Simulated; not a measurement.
All numbers below come from DFT PBE, scalar-relativistic, plane waves, PAW. Settings: cutoff 420 eV, Γ-centred meshes spaced at most about 0.3 Å⁻¹, and about 0.25 Å⁻¹ or finer for metals (2π included), Gaussian smearing. No spin polarisation.

Each guess is relaxed in cell and atoms at zero pressure, on a coarse mesh first where it starts far from rest and then on a converged one. The steps can't lower the symmetry of the start, but it can rise. Energies are static (0 K, no zero-point motion).

Two unrelaxed guesses for ZrInF3:

Guess 1.

```
Zr In F
1.0
     4.08106    0.00000    0.00000
    -2.04053    3.53430    0.00000
     0.00000    0.00000    6.30447
Zr In F
1 1 3
Direct
  0.00000 0.00000 0.50000
  0.00000 0.00000 0.00000
  0.50000 0.00000 0.50000
  0.00000 0.50000 0.50000
  0.50000 0.50000 0.50000
```

Guess 2.

```
Zr In F
1.0
     4.04222    0.00000    0.00000
     0.00000    4.04222    0.00000
     0.00000    0.00000    4.03987
Zr In F
1 1 3
Cartesian
  0.0000 0.0000 4.0236
  2.0211 2.0211 2.0148
  2.0211 0.0000 2.0106
  0.0000 2.0211 2.0106
  2.0211 2.0211 4.0334
```

Question: Which guess leads to the lower structure, and by how much?

Answer: Guess 2 ends lower, by 284 meV/atom. Guess 1: P6/mmm at 18.2 Å³/atom → P6/mmm at 21.6 Å³/atom; Guess 2: P4mm at 13.2 Å³/atom → P4mm at 21.3 Å³/atom. Counting F atoms around In and Zr (those within 1.25 times the shortest such distance or 1.15 times the sum of covalent radii; a plus sign parts nearer from farther groups; the shortest distance is added where it is long for a bond), the end of guess 1 has Zr 6, In 12 from 3.9 Å and the end of guess 2 has Zr 4+4, In 1 from 2.5 Å. End of guess 1. Conventional cell: a = 4.412 Å, c = 6.402 Å. Around Zr lie 6 F at 2.21 Å and 2 In at 3.20 Å; In is surrounded by 2 Zr at 3.20 Å; F is surrounded by 4 F at 2.21 Å and 2 Zr at 2.21 Å. End of guess 2. Conventional cell: a = 3.549 Å, c = 8.474 Å. Around Zr lie 4 F at 2.07 Å and 4 F at 2.62 Å; around In lies 1 F at 2.52 Å; F on a site of symmetry 2mm is surrounded by 2 Zr at 2.07 Å and 6 F at 2.51–2.54 Å; 1 more site not described.

Ends held by symmetry can be saddle points. Weakly bound directions are ill-defined at this level, which has no dispersion term (P4mm), and this can change margins and order among such cells.
